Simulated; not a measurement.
**BeBr2, a known structure type with other elements, at an estimated volume**

```yaml
crystal:
  lattice:
    - [0.00000, 0.00000, 5.55109]
    - [5.61269, 0.00000, 0.00000]
    - [2.80635, 5.20754, -2.77555]
  atoms:
    - { symbol: Br, position: [0.11171, 0.09529, 0.22342] }
    - { symbol: Br, position: [0.88829, 0.90471, 0.77658] }
    - { symbol: Br, position: [0.38829, 0.31871, 0.77658] }
    - { symbol: Br, position: [0.61171, 0.68129, 0.22342] }
    - { symbol: Be, position: [0.25000, 0.00000, 0.00000] }
    - { symbol: Be, position: [0.75000, 0.00000, 0.00000] }
```

The numbers come from plane-wave PAW DFT: r2SCAN, no spin polarisation, 500 eV, 5×5×5 Γ-centred k points, gaussian occupations (width 0.0988 eV). Nothing was relaxed.

(1) Which atom feels the largest force, and which way?

(2) Is it stable against the elements?

(3) Is the cell too large or too small?

(4) What is the band gap?

(5) Give the Bader charges.

Origin: a known structure type with other elements, at an estimated volume, so it need not be a known compound.

Results:

(1) The largest is on Br1 (and as large on other atoms): 0.65 eV/Å, components (0.46, 0.46, 0.00). It makes 140° with the line to a nearest neighbour, Be5 at 2.15 Å, pointing away from it.

(2) -1.15 eV an atom against the elements' usual phases (free molecules for gases, crystals otherwise, with no correction for O₂ or N₂), so it is bound against them; other compounds may still compete. Relaxing would lower it.

(3) The pressure is 2.3 GPa (compression positive), so with the atoms held at these fractions the cell would first expand.

(4) The gap is 6.11 eV, indirect (the least direct gap found is 6.34 eV). A semilocal functional usually gives too small a gap.

(5) Bader charges in e: Be +1.69, Br -0.84. In the mean Be gives up most and Br takes most.

The run behind this (6 atoms in its input) needed 53 s on one thread (processor not recorded). The program was a development build.
